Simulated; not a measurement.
Cu Kα1 powder pattern (kinematic, no thermal factors).
2θ (°) (relative intensity): 28.23 (100), 46.94 (67), 55.68 (40), 68.56 (11), 75.73 (16), 87.24 (23)

The pattern is computed from a structure relaxed with DFT PBE, scalar-relativistic, plane waves, PAW. No spin polarisation. Its elements are Si.

**Question.** Give the structure.

**Answer.** Si.
Space group Fd-3m:1 (No. 227). a = 5.470 Å, b = 5.470 Å, c = 5.470 Å, α = 90.00°, β = 90.00°, γ = 90.00°
| atom | site | symmetry | x | y | z |
| --- | --- | --- | --- | --- | --- |
| Si | 8b | -43m | 0.0000 | 0.0000 | 0.5000 |

A pattern alone doesn't exclude other cells with like lines; this is the one computed.

The cell was reached from a generator's guess, though it ends in a space group that the Crystallography Open Database lists for this formula.

Wall times with 4 atoms in the input, where recorded: PBE cell relaxation, 9.9 s; PBE single point, 77 s. They ran on one thread of Arm Neoverse V1. Each time covers all that its run computed. The hosts were shared, and the program was a development build.
